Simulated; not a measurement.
# CaO (Fm-3m): relaxations under a series of pressures, by script

How does CaO (Fm-3m) give way under pressure? Aim: relaxations under a series of pressures, for CaO (Fm-3m), run from a script.

All numbers are computed with the Python package of the program. Level of theory: DFT PBEsol, plane waves, PAW.

### 1 The system

The structure is cubic, space group Fm-3m (No. 225). The conventional cell has a = 4.813 Å, b = 4.813 Å, c = 4.813 Å, α = 90.00°, β = 90.00°, γ = 90.00°. Ca (site symmetry m-3m) is surrounded by 6 O at 2.41 Å. O (site symmetry m-3m) has 6 Ca at 2.41 Å as nearest neighbours.

The script holds or builds the structure itself.

### 2 The script

Input file compress_cao.py:

```python
# -*- coding: utf-8 -*-
"""Volume and enthalpy of CaO against pressure."""

from dataclasses import dataclass
import warnings

import dft
import numpy as np


@dataclass
class RunConfig:
    mesh: tuple[int, ...] = (7, 7, 7)
    scf_tol: float = 1e-08


settings = RunConfig()

def edges_and_angles(cell):
    cell = np.asarray(cell)
    a, b, c = np.linalg.norm(cell, axis=1)
    cosines = cell[1] @ cell[2] / (b * c), cell[0] @ cell[2] / (a * c), cell[0] @ cell[1] / (a * b)
    return (a, b, c, *np.degrees(np.arccos(cosines)))


def main():
    warnings.simplefilter("ignore", dft.DeckWarning)

    lattice = dft.Lattice.of(
        (0.0, 2.4065, 2.4065),
        (2.4065, 0.0, 2.4065),
        (2.4065, 2.4065, 0.0),
    )
    sites = [
        ("Ca", (0.0, 0.0, 0.0)),
        ("O", (0.5, 0.5, 0.5)),
    ]
    xtal = dft.Crystal(lattice=lattice)
    for symbol, position in sites:
        xtal = xtal.atom(symbol, position)

    model = xtal.calculation()
    model = model.pseudopotentials("paw")
    model = model.functional(dft.Functional.PBESOL)
    model = model.occupations(dft.OccupationsMethod.FIXED).kpoints(mesh=settings.mesh)
    model = model.scf(tolerance=settings.scf_tol)

    # H = F + PV, with 1 GPa A^3 = 1/160.21766 eV
    rows = []
    for pressure in [0, 10, 20, 30, 40]:
        outcome = model.relax(cell=True, pressure=pressure, max_steps=60).run(threads=1, backend="cpu")
        cell = outcome.lattice.cell_ang
        n_atoms = len(outcome.lattice.sites)
        volume = abs(np.linalg.det(cell)) / n_atoms
        enthalpy = outcome.report["free_energy_ev"] / n_atoms + pressure * volume / 160.21766
        rows.append((pressure, volume, enthalpy, *edges_and_angles(cell)))
        print(f"{pressure} GPa done: {volume:.4f} A^3/atom")

    print(" P (GPa)  V (A^3/atom)  H (eV/atom)     a       b       c")
    for row in rows:
        print("{:8.1f} {:12.4f} {:14.5f} {:7.4f} {:7.4f} {:7.4f}".format(*row[:6]))
    p, v = np.array([row[0] for row in rows], float), np.array([row[1] for row in rows])
    print("mean bulk modulus between rows (GPa):", np.round(-np.diff(p) / np.diff(np.log(v)), 1))


if __name__ == "__main__":
    main()
```

### 3 The run

The run is started by

```sh
python compress_cao.py
```

**Question.** How far does the cell shrink over this series of pressures, and what bulk modulus does the first step imply?

**Answer**, as computed:

| quantity | value |
| --- | --- |
| bulk modulus between neighbouring pressures | 135.7 to 254.2 GPa |
| runs compared | 5 |
| range of energy | 270.25 meV/atom |

**Reading.** The crystal stiffens as it is compressed. The volume falls from 13.54 Å³ an atom at 0 GPa to 10.91 at 40 GPa, by 19.4 %. Between 0 and 10 GPa, -V dP/dV is about 136 GPa, a mean over that step. Measured lattice constant a of CaO: 4.8105 Å (a printed reference work, textbook). This calculation gives 4.767 Å (-0.9 %). That is the cell relaxed with PBEsol, without thermal expansion or zero-point motion. In run 1, the volume shrank by 2.8 % over 3 moves, and the space group stayed Fm-3m. In run 5, the volume shrank by 21.7 % over 5 moves under the 40 GPa asked, and the space group stayed Fm-3m. At a fixed pressure a relaxation lowers the enthalpy F + PV, while F alone can rise. The program warned that this SCF threshold is loose for forces or stresses. Symmetry holds the cell in this phase, so another phase that may be stable under pressure is not reached.

**Sources of the measured values.**

A printed reference work, textbook reports, for a bulk crystal of CaO: lattice constant a 4.8105 Å.

Timing: 6 timed runs behind this (inputs of 2 atoms) took 2.8 to 18 s of wall time each (median 3.5 s), on one thread of Arm Neoverse V1. The hosts were shared, and the program was a development build.
